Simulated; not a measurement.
## 4 guesses for MgZn3Se3S and where they end

Theory: DFT PBE, scalar-relativistic, plane waves, PAW. All cells share a 420 eV cutoff and Γ-centred k meshes spaced about 0.3 Å⁻¹ or finer (0.25 for metals, 2π included). No spin polarisation in the final relaxations.

Each guess was relaxed in cell and atoms at zero pressure, within the symmetry of its start. All energies are static (0 K, no zero-point motion). Coordination counts S or Se atoms around Mg and Zn (for each partner element, those within 1.25 times its shortest distance or 1.15 times the sum of covalent radii, where it is the nearest in units of that sum or under 1.3).

```json
{"guess": "1", "made from": "a cell proposed by chemical analogy", "start group": "Pmn2_1", "V start (Å³/atom)": "22.0", "end group": "Pmn2_1", "V end (Å³/atom)": "23.5", "coordination at the end": "Mg 4, Zn 4", "gap on mesh (eV)": "1.68", "E over the lowest end (meV/atom)": "17"}
{"guess": "2", "made from": "a cell proposed by chemical analogy", "start group": "P3m1", "V start (Å³/atom)": "22.0", "end group": "P3m1", "V end (Å³/atom)": "23.5", "coordination at the end": "Mg 4, Zn 4", "gap on mesh (eV)": "1.50", "E over the lowest end (meV/atom)": "0"}
{"guess": "3", "made from": "a cell proposed by chemical analogy", "start group": "R3m", "V start (Å³/atom)": "22.0", "end group": "?", "V end (Å³/atom)": "?", "coordination at the end": "?", "gap on mesh (eV)": "?", "E over the lowest end (meV/atom)": "?"}
{"guess": "4", "made from": "a cell proposed by chemical analogy", "start group": "Pmm2", "V start (Å³/atom)": "22.0", "end group": "Pmm2", "V end (Å³/atom)": "23.5", "coordination at the end": "Mg 4, Zn 4", "gap on mesh (eV)": "1.51", "E over the lowest end (meV/atom)": "11"}
```

Guess 3 as it starts:

Space group R3m:H (No. 160). a = 7.920 Å, b = 7.920 Å, c = 9.700 Å, α = 90.00°, β = 90.00°, γ = 120.00°
| atom | site | symmetry | x | y | z |
| --- | --- | --- | --- | --- | --- |
| Mg | 3a | 3m | 0.0000 | 0.0000 | 0.0000 |
| Zn | 9b | .m | 0.6667 | 0.8333 | 0.3333 |
| Se | 9b | .m | 0.3333 | 0.1667 | 0.4167 |
| S | 3a | 3m | 0.0000 | 0.0000 | 0.7500 |

Q: Predict the end of this guess and its energy over the lowest end.

A: It ends in space group R3m (No. 160), with a = 8.085 Å, c = 9.948 Å, 23.5 Å³/atom and a gap of 1.56 eV; its coordination is Mg 4, Zn 4. It lies 21 meV/atom over the lowest end, above guess 1 and so the highest of the set. Counting S or Se atoms around Mg and Zn, this end and the lowest (guess 2) both have Mg 4, Zn 4.

```cif
data_structure
_symmetry_space_group_name_H-M 'R3m:H'
_symmetry_Int_Tables_number 160
_cell_length_a 8.0852
_cell_length_b 8.0852
_cell_length_c 9.9482
_cell_angle_alpha 90.000
_cell_angle_beta 90.000
_cell_angle_gamma 120.000
_cell_volume 563.19
loop_
_atom_site_label
_atom_site_type_symbol
_atom_site_symmetry_multiplicity
_atom_site_Wyckoff_symbol
_atom_site_fract_x
_atom_site_fract_y
_atom_site_fract_z
_atom_site_occupancy
Mg1 Mg 3 a 0.33333 0.66667 0.65756 1
Zn1 Zn 9 b 0.65893 0.82947 0.33567 1
Se1 Se 9 b 0.66000 0.83000 0.08636 1
S1 S 3 a 0.33333 0.66667 0.40970 1
```

Energies over the elements count from the elements' standard structures at the same level, with no fitted energy shifts.

Q: Is the lowest end bound against the elements?

A: Yes: its formation energy is −0.885 eV/atom. Whether it is stable depends on the other phases of the system, which aren't compared here.

Kohn–Sham gaps at this level usually fall short of measured ones. The reference forms of S and Se are held partly by dispersion forces, which this level lacks. With atoms moved at random, P3m1, Pmm2 and Pmn2_1 came back. Without a clear test, and held by symmetry: R3m. A lower structure may well exist outside this small set. Some structure types and database cells were kept out of the candidates from the start, so a known form may be missing.

Cost: 8 of the runs behind this (PBE cell relaxation; inputs of 8 to 16 atoms) needed 17 s to 9.7 min of wall time each (median 2.1 min), on one thread of Intel Xeon at 2.7 GHz. Launch command: `dft run input.yaml --threads 1 --pin off --max-ram 2560MiB --backend cpu --events-out ev --progress --plain --runs-dir out`. The hosts were shared, and the program was a development build.
